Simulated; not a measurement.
Level of theory: DFT PBE, scalar-relativistic, plane waves, PAW. All cells share a 420 eV cutoff and Γ-centred k meshes spaced at most about 0.3 Å⁻¹ (about 0.25 or finer for metals, 2π included). No spin polarisation.

These are static total energies at zero pressure.

Question: Order these relaxed structures of Si2Sn3 by energy, lowest first, with the energy over the lowest of them.
A.

```
CELL_PARAMETERS angstrom
3.64468 0.00000 0.00000
-1.82234 3.15639 0.00000
0.00000 0.00000 21.29744
ATOMIC_POSITIONS crystal
Si 0.33333 0.66667 0.02528
Si 0.33333 0.66667 0.47472
Si 0.66667 0.33333 0.52528
Si 0.66667 0.33333 0.97472
Sn 0.33333 0.66667 0.25000
Sn 0.33333 0.66667 0.62694
Sn 0.33333 0.66667 0.87306
Sn 0.66667 0.33333 0.12694
Sn 0.66667 0.33333 0.37306
Sn 0.66667 0.33333 0.75000
```

B.

```
CELL_PARAMETERS angstrom
3.63241 0.00000 0.00000
-1.81620 3.14576 0.00000
0.00000 0.00000 21.00164
ATOMIC_POSITIONS crystal
Si 0.00000 0.00000 0.93399
Si 0.00000 0.00000 0.06601
Si 0.00000 0.00000 0.50000
Si 0.33333 0.66667 0.00000
Sn 0.00000 0.00000 0.71088
Sn 0.00000 0.00000 0.28912
Sn 0.33333 0.66667 0.83219
Sn 0.33333 0.66667 0.16781
Sn 0.33333 0.66667 0.41421
Sn 0.33333 0.66667 0.58579
```

C.

```
CELL_PARAMETERS angstrom
-1.67791 1.67791 10.17172
1.67791 -1.67791 10.17172
1.67791 1.67791 -10.17172
ATOMIC_POSITIONS crystal
Si 0.27175 0.27175 0.00000
Si 0.72825 0.72825 0.00000
Sn 0.87762 0.87762 0.00000
Sn 0.12238 0.12238 0.00000
Sn 0.50000 0.50000 0.00000
```

Answer: A (0 meV/atom), C (55 meV/atom), B (67 meV/atom). Forms: A P6_3/mmc; C I4/mmm; B P-6m2. Counting Si atoms around Sn (those within 1.25 times the shortest such distance or 1.15 times the sum of covalent radii; the shortest distance is added where it is long for a bond; a slash parts the counts of unlike sites): A has Sn 2 from 4.8 Å/4 from 3.0 Å; C has Sn 5 from 3.0 Å/2+8 from 4.6 Å; B has Sn 2 from 4.4 Å/3/3+1 from 3.0 Å. All come from invented guesses. Even the lowest of the cells shown lies +0.21 eV/atom against the elements.

For metals, differences of a few meV/atom aren't resolved. Cells relaxed within their symmetry can be saddle points. Some types were kept out of the candidates beforehand, so the set may lack a known form.
